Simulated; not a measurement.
**Dielectric response of LiF (001) films**

Aim: the electronic and static ε of rocksalt LiF (001) from films of several thicknesses in a field.

Method: plane-wave DFT, PBE, built-in PAW, in the first sound run; inputs show where later runs differ.

### 1. Starting point

The cell holds 6 atoms: 3 Li and 3 F. Cell: a = 2.850 Å, b = 2.850 Å, c = 22.030 Å, α = 90.0°, β = 90.0°, γ = 90.0°. It derives from LiF (rocksalt LiF). Vacuum lies along c.

### 2. Relaxing the film, 6 atoms, units 3

The structure is relaxed first, because levels and dipoles at a surface follow the positions of the outer atoms.

Input file input.yaml:

```yaml
crystal:
  lattice:
    - [2.84964033, 0.0, 0.0]
    - [0.0, 2.84964033, 0.0]
    - [0.0, 0.0, 22.03]
  atoms:
    - { symbol: Li, position: [0.5, 0.5, 0.4085338175] }
    - { symbol: F, position: [0.0, 0.0, 0.4085338175] }
    - { symbol: Li, position: [0.0, 0.0, 0.5] }
    - { symbol: F, position: [0.5, 0.5, 0.5] }
    - { symbol: Li, position: [0.5, 0.5, 0.5914661825] }
    - { symbol: F, position: [0.0, 0.0, 0.5914661825] }
kpoints:
  mp_grid: { grid: [10, 10, 1] }
hamiltonian:
  xc: pbe
scf:
  occupations: { method: fixed }
  convergence: { dr2_threshold: 1.0e-09 }
efield:
  axis: 3
  dipole_correction: true
  ramp_position: 0.97
  ramp_width: 0.06
relax:
  f_tol: 0.003
  max_steps: 100
output:
  write_potential: true
  write_density: true
  volumetric_format: npy
```

On the command line:

```console
dft run input.yaml --threads 4 --pin off --max-ram 12288MiB --backend cpu --events-out ev --progress --plain --runs-dir out
```

Numbers of over 12 decimals in the logs are rounded to 6 here.

Log:

```text
Engine: dft, aarch64-unknown-linux-gnu
Pseudopotentials: kind: paw
Pseudopotential: Li, paw, valence charge 3, recommended cutoff 420 eV (normal), Li.paw
Pseudopotential: F, paw, valence charge 7, recommended cutoff 420 eV (normal), F.paw
Functional definition: PBE
  parameter kappa = 0.804
  parameter beta = 0.066725
  exchange = pbe_x(kappa = kappa, mu = beta*pi^2/3)
  correlation = pbe_c(beta = beta)
Crystal: 6 atoms, lattice volume = 178.894 Å³
Basis set: ecut = 420 eV, 3509 PW (Γ), exchange–correlation on 40×40×300 points (8 copies of the dense FFT grid, shifted against one another)
Bands: 21, of which v1, the nominal top of the filled ones, is band 15 counted from 1 (14 counted from 0)
Symmetry: 8 space group operations
k-points: 21 of 100
Non-local potential: Li, projectors of the file, l = 0: 3, l = 1: 2, l = 2: 1
Non-local potential: F, projectors of the file, l = 0: 2, l = 1: 2, l = 2: 1
PAW form: soft (Blöchl's): semilocal exchange-correlation on the pseudo side does not see the compensation charge
PAW one-centre angular grid: Li, 110 points (default); XC on 64 Gauss nodes
PAW one-centre angular grid: F, 110 points (default); XC on 64 Gauss nodes
Initial density: superposition of atomic densities (neutral atoms: chi_scale 0, normalization atom), corrected by the library's trained network
Initial wavefunctions: pseudopotential atomic-orbital guess
Functional: x = pbe(κ = 0.804, μ = 0.219515), c = pbe(β = 0.066725)
SCF iter   1: F=—  HF=-3048.204734 eV  |F-HF|=—  |Δ(HF+E_count)|=         —  Δρ=5.25e-4  dr2=5.48e-4  ethr=1.77e-3  p=0.000 e·Å  D=7.29e-14 V/Å  ΔV_dip=-0.00 eV  dr2_dipole=3.62e-11  V_vac-E_F(+/−)=7.39/7.39 eV  ⟨swp⟩=5.0  Hψ=1867  notcnv=0  defer=78
efield: sawtooth ramp at fractional position 0.9700 (set: `efield.ramp_position`, or a place that a band, a saddle search or an elastic batch's reference lends), width 0.0600; the density the first Hamiltonian is built on has a dipole p = 0.000 e·Å; the dipole correction subtracts the counter field D = 7.29e-14 V/Å, which shifts the + side's vacuum level by -0.00 eV against the − side's; the planar-averaged density in the ramp window peaks in size at 4.1e-6 e/Å³
preconditioner: auto → none  [insulator: Δε(μ)=6.384 eV  Ē_g=16.079 eV  n_scr=14 (ndim 8)  ℏωp=13.6 eV  f_vac=0.688  ε∞_Penn≈1.7]
SCF iter   2: F=—  HF=-3048.205326 eV  |F-HF|=—  |Δ(HF+E_count)|=   5.92e-4  Δρ=3.85e-4  dr2=1.77e-4  ethr=1.83e-6  p=0.000 e·Å  D=4.28e-6 V/Å  ΔV_dip=-0.00 eV  dr2_dipole=5.19e-11  V_vac-E_F(+/−)=7.31/7.31 eV  ⟨swp⟩=3.9  Hψ=1113  notcnv=0  defer=84  κ⁻¹=1.0e0(r=1)
density mixer auto → broyden: gapped, with few screened modes (density of states about μ 0.00 of a free-electron gas's, 14 screened modes)
SCF iter   3: F=—  HF=-3048.205484 eV  |F-HF|=—  |Δ(HF+E_count)|=   1.58e-4  Δρ=1.20e-4  dr2=3.25e-5  ethr=5.92e-7  p=0.000 e·Å  D=1.91e-7 V/Å  ΔV_dip=-0.00 eV  dr2_dipole=4.14e-13  V_vac-E_F(+/−)=7.29/7.29 eV  ⟨swp⟩=2.5  Hψ=715  notcnv=0  defer=84  κ⁻¹=8.4e-2(r=2)
SCF iter   4: F=—  HF=-3048.205648 eV  |F-HF|=—  |Δ(HF+E_count)|=   1.64e-4  Δρ=4.18e-5  dr2=1.97e-6  ethr=1.08e-7  p=-0.000 e·Å  D=-1.54e-6 V/Å  ΔV_dip=0.00 eV  dr2_dipole=5.01e-12  V_vac-E_F(+/−)=7.26/7.26 eV  ⟨swp⟩=3.3  Hψ=691  notcnv=0  defer=84  κ⁻¹=1.9e-3(r=3)
SCF iter   5: F=—  HF=-3048.205653 eV  |F-HF|=—  |Δ(HF+E_count)|=   4.92e-6  Δρ=1.87e-5  dr2=3.49e-7  ethr=6.57e-9  p=0.000 e·Å  D=7.37e-7 V/Å  ΔV_dip=-0.00 eV  dr2_dipole=1.16e-12  V_vac-E_F(+/−)=7.25/7.25 eV  ⟨swp⟩=2.1  Hψ=738  notcnv=0  defer=84  κ⁻¹=2.0e-4(r=4)
SCF iter   6: F=—  HF=-3048.205653 eV  |F-HF|=—  |Δ(HF+E_count)|=   8.65e-8  Δρ=7.39e-6  dr2=5.14e-8  ethr=1.16e-9  p=0.000 e·Å  D=3.26e-7 V/Å  ΔV_dip=-0.00 eV  dr2_dipole=2.42e-13  V_vac-E_F(+/−)=7.25/7.25 eV  ⟨swp⟩=2.0  Hψ=585  notcnv=0  defer=84  κ⁻¹=1.7e-5(r=5)
SCF iter   7: F=—  HF=-3048.205653 eV  |F-HF|=—  |Δ(HF+E_count)|=   5.09e-9  Δρ=1.27e-6  dr2=1.01e-9  ethr=1.71e-10  p=-0.000 e·Å  D=-3.07e-8 V/Å  ΔV_dip=0.00 eV  dr2_dipole=2.25e-15  V_vac-E_F(+/−)=7.25/7.25 eV  ⟨swp⟩=2.0  Hψ=650  notcnv=0  defer=84  κ⁻¹=3.8e-6(r=6)
SCF iter   8: F=-3048.205653 eV  HF=-3048.205653 eV  |F-HF|=1.14e-10  |Δ(HF+E_count)|=   2.34e-9  Δρ=6.39e-7  dr2=4.55e-10  ethr=3.33e-12  p=-0.000 e·Å  D=-1.69e-8 V/Å  ΔV_dip=0.00 eV  dr2_dipole=5.51e-16  V_vac-E_F(+/−)=7.25/7.25 eV  ⟨swp⟩=7.0  Hψ=2194  notcnv=0
SCF 1 converged in 8 iterations: F = -3048.205653 eV  dr2 = 4.55e-10
  greatest PAW one-centre occupation: 1.000 electrons in one spin orbital (limit 2), on the Li atom at site 2 (counted from 0), in its partial waves of l = 0
relax step   1: F+E_penalty+E_count = -3048.20565311 eV  Δ(F+E_penalty+E_count) = +0.000e0 eV  max|allowed force component| = 3.638e-1 eV/Å  Δτ_max = 0.0000 Å  (8 SCF iters, accepted)
Initial density: handed on by an earlier stage of this run
Initial wavefunctions: those handed on with the density
iter 1 solved again at ethr=3.92e-5 eV; its pass at ethr=3.10e-3 eV (dr2=1.18e-2 eV) is discarded
SCF iter   1: F=—  HF=-3048.230492 eV  |F-HF|=—  |Δ(HF+E_count)|=         —  Δρ=1.23e-3  dr2=1.15e-2  ethr=3.92e-5  p=-0.000 e·Å  D=-1.69e-8 V/Å  ΔV_dip=0.00 eV  dr2_dipole=1.72e-15  V_vac-E_F(+/−)=7.28/7.28 eV  ⟨swp⟩=2.4  Hψ=1606  notcnv=0  defer=80
efield: sawtooth ramp at fractional position 0.9700 (set: `efield.ramp_position`, or a place that a band, a saddle search or an elastic batch's reference lends), width 0.0600; the density the first Hamiltonian is built on has a dipole p = -0.000 e·Å; the dipole correction subtracts the counter field D = -1.69e-8 V/Å, which shifts the + side's vacuum level by +0.00 eV against the − side's; the planar-averaged density in the ramp window peaks in size at 1.8e-6 e/Å³
preconditioner: auto → none  [insulator: Δε(μ)=6.681 eV  Ē_g=16.215 eV  n_scr=14 (ndim 8)  ℏωp=13.6 eV  f_vac=0.686  ε∞_Penn≈1.7]
SCF iter   2: F=—  HF=-3048.225554 eV  |F-HF|=—  |Δ(HF+E_count)|=   4.94e-3  Δρ=4.16e-4  dr2=1.96e-4  ethr=3.84e-5  p=0.000 e·Å  D=1.26e-8 V/Å  ΔV_dip=-0.00 eV  dr2_dipole=1.81e-17  V_vac-E_F(+/−)=7.51/7.51 eV  ⟨swp⟩=3.2  Hψ=670  notcnv=0  defer=84  κ⁻¹=1.0e0(r=1)
density mixer auto → broyden: gapped, with few screened modes (density of states about μ 0.00 of a free-electron gas's, 14 screened modes)
SCF iter   3: F=—  HF=-3048.225550 eV  |F-HF|=—  |Δ(HF+E_count)|=   3.61e-6  Δρ=1.96e-4  dr2=3.90e-5  ethr=6.55e-7  p=0.000 e·Å  D=1.57e-8 V/Å  ΔV_dip=-0.00 eV  dr2_dipole=5.95e-16  V_vac-E_F(+/−)=7.53/7.53 eV  ⟨swp⟩=3.0  Hψ=763  notcnv=0  defer=84  κ⁻¹=2.9e-2(r=2)
[...]
SCF iter   5: F=—  HF=-3048.228182 eV  |F-HF|=—  |Δ(HF+E_count)|=   6.93e-7  Δρ=7.36e-6  dr2=5.30e-8  ethr=2.01e-9  p=-0.000 e·Å  D=-9.19e-9 V/Å  ΔV_dip=0.00 eV  dr2_dipole=6.27e-16  V_vac-E_F(+/−)=7.66/7.66 eV  ⟨swp⟩=2.1  Hψ=652  notcnv=0  defer=76  κ⁻¹=5.3e-5(r=4)
SCF iter   6: F=—  HF=-3048.228182 eV  |F-HF|=—  |Δ(HF+E_count)|=   3.30e-8  Δρ=1.83e-6  dr2=2.87e-9  ethr=1.77e-10  p=0.000 e·Å  D=4.94e-9 V/Å  ΔV_dip=-0.00 eV  dr2_dipole=4.75e-17  V_vac-E_F(+/−)=7.65/7.65 eV  ⟨swp⟩=2.2  Hψ=631  notcnv=0  defer=76  κ⁻¹=4.0e-7(r=5)
SCF iter   7: F=—  HF=-3048.228182 eV  |F-HF|=—  |Δ(HF+E_count)|=   2.19e-9  Δρ=9.01e-7  dr2=1.24e-9  ethr=3.33e-12  p=-0.000 e·Å  D=-4.18e-9 V/Å  ΔV_dip=0.00 eV  dr2_dipole=1.44e-17  V_vac-E_F(+/−)=7.65/7.65 eV  ⟨swp⟩=7.2  Hψ=2233  notcnv=0  κ⁻¹=1.9e-8(r=6)
SCF iter   8: F=-3048.228182 eV  HF=-3048.228182 eV  |F-HF|=1.21e-10  |Δ(HF+E_count)|=  4.38e-10  Δρ=3.96e-7  dr2=2.09e-10  ethr=3.33e-12  p=-0.000 e·Å  D=-2.45e-9 V/Å  ΔV_dip=0.00 eV  dr2_dipole=1.74e-18  V_vac-E_F(+/−)=7.66/7.65 eV  ⟨swp⟩=6.6  Hψ=1966  notcnv=0
SCF 3 converged in 8 iterations: F = -3048.228182 eV  dr2 = 2.09e-10
  greatest PAW one-centre occupation: 1.000 electrons in one spin orbital (limit 2), on the Li atom at site 0 (counted from 0), in its partial waves of l = 0
relax step   3: F+E_penalty+E_count = -3048.22818164 eV  Δ(F+E_penalty+E_count) = -2.625e-3 eV  max|allowed force component| = 1.391e-2 eV/Å  Δτ_max = 0.0170 Å  (8 SCF iters, accepted)
SCF iter   1: F=—  HF=-3048.228527 eV  |F-HF|=—  |Δ(HF+E_count)|=         —  Δρ=4.13e-4  dr2=5.14e-4  ethr=5.51e-5  p=-0.000 e·Å  D=-2.45e-9 V/Å  ΔV_dip=0.00 eV  dr2_dipole=4.25e-16  V_vac-E_F(+/−)=7.65/7.65 eV  ⟨swp⟩=3.1  Hψ=1046  notcnv=0  defer=84
efield: sawtooth ramp at fractional position 0.9700 (set: `efield.ramp_position`, or a place that a band, a saddle search or an elastic batch's reference lends), width 0.0600; the density the first Hamiltonian is built on has a dipole p = -0.000 e·Å; the dipole correction subtracts the counter field D = -2.45e-9 V/Å, which shifts the + side's vacuum level by +0.00 eV against the − side's; the planar-averaged density in the ramp window peaks in size at 1.8e-6 e/Å³
preconditioner: auto → none  [insulator: Δε(μ)=6.776 eV  Ē_g=16.387 eV  n_scr=14 (ndim 8)  ℏωp=13.6 eV  f_vac=0.684  ε∞_Penn≈1.7]
SCF iter   2: F=—  HF=-3048.228354 eV  |F-HF|=—  |Δ(HF+E_count)|=   1.73e-4  Δρ=1.27e-4  dr2=2.85e-5  ethr=1.71e-6  p=-0.000 e·Å  D=-1.71e-8 V/Å  ΔV_dip=0.00 eV  dr2_dipole=2.65e-15  V_vac-E_F(+/−)=7.66/7.66 eV  ⟨swp⟩=2.1  Hψ=818  notcnv=0  defer=84  κ⁻¹=1.0e0(r=1)
density mixer auto → broyden: gapped, with few screened modes (density of states about μ 0.00 of a free-electron gas's, 14 screened modes)
SCF iter   3: F=—  HF=-3048.228354 eV  |F-HF|=—  |Δ(HF+E_count)|=   3.85e-7  Δρ=6.28e-5  dr2=4.86e-6  ethr=9.51e-8  p=0.000 e·Å  D=2.52e-8 V/Å  ΔV_dip=-0.00 eV  dr2_dipole=2.79e-16  V_vac-E_F(+/−)=7.65/7.65 eV  ⟨swp⟩=2.0  Hψ=640  notcnv=0  defer=66  κ⁻¹=2.7e-2(r=2)
SCF iter   4: F=—  HF=-3048.228356 eV  |F-HF|=—  |Δ(HF+E_count)|=   1.56e-6  Δρ=2.60e-5  dr2=6.69e-7  ethr=1.62e-8  p=0.000 e·Å  D=1.23e-8 V/Å  ΔV_dip=-0.00 eV  dr2_dipole=1.95e-16  V_vac-E_F(+/−)=7.65/7.65 eV  ⟨swp⟩=2.0  Hψ=678  notcnv=0  defer=73  κ⁻¹=9.9e-3(r=3)
SCF iter   5: F=—  HF=-3048.228355 eV  |F-HF|=—  |Δ(HF+E_count)|=   4.52e-7  Δρ=4.92e-6  dr2=1.77e-8  ethr=2.23e-9  p=0.000 e·Å  D=8.32e-10 V/Å  ΔV_dip=-0.00 eV  dr2_dipole=4.77e-16  V_vac-E_F(+/−)=7.65/7.65 eV  ⟨swp⟩=2.0  Hψ=620  notcnv=0  defer=46  κ⁻¹=1.4e-4(r=4)
SCF iter   6: F=—  HF=-3048.228355 eV  |F-HF|=—  |Δ(HF+E_count)|=   7.00e-9  Δρ=1.62e-6  dr2=2.66e-9  ethr=5.91e-11  p=-0.000 e·Å  D=-2.00e-8 V/Å  ΔV_dip=0.00 eV  dr2_dipole=9.98e-16  V_vac-E_F(+/−)=7.65/7.65 eV  ⟨swp⟩=2.1  Hψ=648  notcnv=0  defer=47  κ⁻¹=3.8e-5(r=5)
SCF iter   7: F=-3048.228355 eV  HF=-3048.228355 eV  |F-HF|=1.71e-10  |Δ(HF+E_count)|=  2.83e-10  Δρ=4.89e-7  dr2=1.08e-10  ethr=3.33e-12  p=-0.000 e·Å  D=-4.33e-9 V/Å  ΔV_dip=0.00 eV  dr2_dipole=6.12e-17  V_vac-E_F(+/−)=7.65/7.65 eV  ⟨swp⟩=7.1  Hψ=2146  notcnv=0
SCF 4 converged in 7 iterations: F = -3048.228355 eV  dr2 = 1.08e-10
relax step   4: F+E_penalty+E_count = -3048.22835512 eV  Δ(F+E_penalty+E_count) = -1.735e-4 eV  max|allowed force component| = 1.275e-3 eV/Å  Δτ_max = 0.0088 Å  (7 SCF iters, accepted)
NSCF: frozen V_eff on 21 k-points
the band table was solved once a step of the walk had ended and its energy, with any forces and stress, was formed, with the checks that follow a solve (3333 applications of the Hamiltonian). They found nothing against the state; the energy, forces and stress were not computed again (output.eigenvalues in the input reference)
WARN: The output density's exchange-correlation potential varies sharply where the density is thin. Do not read a vacuum level from v_tot or v_xc, or from such a field of the output density. On a cell that repeats whose density bears no net charge and no dipole along the vacuum's axis use v_es (v_loc + v_h of the components); under efield.dipole_correction with no amplitude use v_es + v_field, which holds any externa [...]
SCF converged after 7 iterations
Stability not checked: this state was not tested for a lower state beside it, because the mixer in use, unlike msr1, does not test its closes by its own steps (another_mixer; see scf.mixing.algorithm and scf.lower_state_search)
Free energy (F): -3048.228355 eV
Harris-Foulkes:  -3048.228355 eV  (|F-HF|=1.71e-10)
Internal energy: -3048.228355 eV  (E = F + TS)
E sigma→0 (E₀):  -3048.228355 eV
Fermi energy:    -5.245704 eV
Dipole field:    D = 0.000000 V/Å  (p = 0.000000 e·Å, saw-weighted, corrected)
Work function:   Φ+ = 7.6475 eV   Φ− = 7.6475 eV
Levels:          The Fermi level and band energies are counted from a zero that moves with the ramp; work functions are not
--- Per-component energies (eV) ---
  E_band       = -539.762308
  E_kinetic    = 689.203217
  E_local      = -21727.301207  (includes V_loc(G=0)·N_el)
  E_nonlocal   = 120.797749
  E_hartree    = 10483.293298
  E_xc         = -274.695194
  E_vxc        = -352.260559  (∫ρ·V_xc dr)
  E_paw        = -665.040950  (= ΣΔE_a)
  E_vpaw       = -236.794599  (= ΣTr[D̂ρ^β])
  E_aug_tail   = 0.006547  (compensation charges beyond the density's cutoff)
  E_efield     = 0.000000  (sawtooth field / dipole correction)
  E_vefield    = 0.000000  (∫n·V_field dr)
  E_ewald      = 8325.508185
  E_smearing   = -0.000000  (= −TS)
  E_closure    = -0.000000  (closes the sum)
  Σ components = -3048.228355   (vs F -3048.228355, Δ=0.00e0)
--- Forces (eV/Å), atoms counted from 1 ---
  atom   1  Li     0.00000000     0.00000000     0.00127464
  atom   2  F      0.00000000     0.00000000    -0.00035299
  atom   3  Li     0.00000000     0.00000000     0.00000002
  atom   4  F     -0.00000000     0.00000000    -0.00000002
  atom   5  Li     0.00000000     0.00000000    -0.00127463
  atom   6  F      0.00000000     0.00000000     0.00035297
  max |Σ_I F_I| component: 7.79e-9 eV/Å
--- Band table (eV; the first three rows and the last of 21) ---
  k-point 0: bands = [... 11 lower, -5.5297, -5.5297, -5.3635, -5.3635, 1.5800, 1.6432, 2.5930, 3.2763, ... 2 higher]
  k-point 1: bands = [... 11 lower, -5.5169, -5.5035, -5.4532, -5.3499, 1.7663, 1.8129, 2.7793, 3.4544, ... 2 higher]
  k-point 2: bands = [... 11 lower, -5.7894, -5.4632, -5.4339, -5.3163, 2.3058, 2.3138, 3.3337, 3.9833, ... 2 higher]
  k-point 20: bands = [... 11 lower, -6.5963, -6.4120, -5.6712, -5.5831, 9.0438, 9.0608, 9.2984, 9.2984, ... 2 higher]
--- Relaxed structure (4 steps of the walk, 4 accepted, 0 SCFs on fresh bases) ---
  F+E_penalty+E_count = -3048.22835512 eV   max|allowed force component| = 1.275e-3 eV/Å
  atoms:
    - { symbol: Li, position: [0.5, 0.5, 0.409152] }
    - { symbol: F, position: [0, 0.0, 0.406162] }
    - { symbol: Li, position: [0, 0.0, 0.500000] }
    - { symbol: F, position: [0.5, 0.5, 0.500000] }
    - { symbol: Li, position: [0.5, 0.5, 0.590848] }
    - { symbol: F, position: [0, 0.0, 0.593838] }
```

Elapsed: 6.4 s, on 4 threads of Arm Neoverse V2, shared host; peak memory 0.41 GiB; 23 s of CPU time.

The steps of the relaxation:

| step | energy less that of the first step (eV) | largest force component (eV/Å) |
| --- | --- | --- |
| 1 | 0.0000 | 0.3638 |
| 2 | -0.0199 | 0.1269 |
| 3 | -0.0225 | 0.0139 |
| 4 | -0.0227 | 0.0013 |

Forces are held to the 8 operations that the run works with; a distortion that breaks them can't arise in this run.

The atoms that moved most (Å):

| atom | dx | dy | dz | length |
| --- | --- | --- | --- | --- |
| F2 | 0.000 | 0.000 | -0.052 | 0.052 |
| F6 | 0.000 | 0.000 | 0.052 | 0.052 |
| Li5 | 0.000 | 0.000 | -0.014 | 0.014 |
| Li1 | 0.000 | 0.000 | 0.014 | 0.014 |

Final coordinates:

```cif
data_structure
_symmetry_space_group_name_H-M 'P 1'
_symmetry_Int_Tables_number 1
_cell_length_a 2.8496
_cell_length_b 2.8496
_cell_length_c 22.0300
_cell_angle_alpha 90.000
_cell_angle_beta 90.000
_cell_angle_gamma 90.000
_cell_volume 178.89
loop_
_atom_site_label
_atom_site_type_symbol
_atom_site_fract_x
_atom_site_fract_y
_atom_site_fract_z
_atom_site_occupancy
Li1 Li 0.50000 0.50000 0.40915 1
F2 F 0.00000 0.00000 0.40616 1
Li3 Li 0.00000 0.00000 0.50000 1
F4 F 0.50000 0.50000 0.50000 1
Li5 Li 0.50000 0.50000 0.59085 1
F6 F 0.00000 0.00000 0.59384 1
```

This step gave:

- gap on the k-mesh: 6.826 eV
- dipole along the normal: 6.72e-9 e·Å
- ionisation energy, upper face: 7.648 eV
- electron affinity, upper face: 0.8218 eV

Running mean over 2.015 Å of the planar mean; the ramp of the sawtooth is left out. Table of electron's electrostatic potential energy less the highest filled level by z:

| z (Å) | electron's electrostatic potential energy less the highest filled level (eV) |
| --- | --- |
| 2.94 | 7.65 |
| 3.38 | 7.65 |
| 3.82 | 7.65 |
| 4.26 | 7.65 |
| 4.70 | 7.65 |
| 5.14 | 7.65 |
| 5.58 | 7.65 |
| 6.02 | 7.64 |
| 6.46 | 7.63 |
| 6.90 | 7.55 |
| 7.34 | 7.22 |
| 7.78 | 5.41 |
| 8.22 | 2.57 |
| 8.67 | 1.08 |
| 9.11 | 0.770 |
| 9.55 | 0.733 |
| 9.99 | 0.733 |
| 10.43 | 0.606 |
| 10.87 | 0.507 |
| 11.16 | 0.507 |
| 11.60 | 0.606 |
| 12.04 | 0.733 |
| 12.48 | 0.733 |
| 12.92 | 0.770 |
| 13.36 | 1.08 |
| 13.81 | 2.57 |
| 14.25 | 5.41 |
| 14.69 | 7.22 |
| 15.13 | 7.55 |
| 15.57 | 7.63 |
| 16.01 | 7.64 |
| 16.45 | 7.65 |
| 16.89 | 7.65 |
| 17.33 | 7.65 |
| 17.77 | 7.65 |
| 18.21 | 7.65 |
| 18.65 | 7.65 |
| 19.09 | 7.65 |

The relaxation took 4 steps and lowered the energy by 0.023 eV; the largest force on the free atoms ends at 0.0013 eV/Å.

The gap is 6.83 eV, with the valence edge 7.65 eV and the conduction edge 0.82 eV under the upper vacuum level.

(Continued in part 2 of 5.)

[Logs are printed without paths, hosts, clocks, repeated set-up lines and the standing remarks that a program may print on its own settings, such as how far it seeks lower states.]

[Hosts, paths, dates, database ids (printed as entryN), source tags and the programs' standing remarks are cut or masked in the printed files.]

[Maps of the electrostatic potential energy from the program leave out the sawtooth potential of an applied field or a dipole correction, so their vacuum need not be flat; planar profiles and work functions include it.]
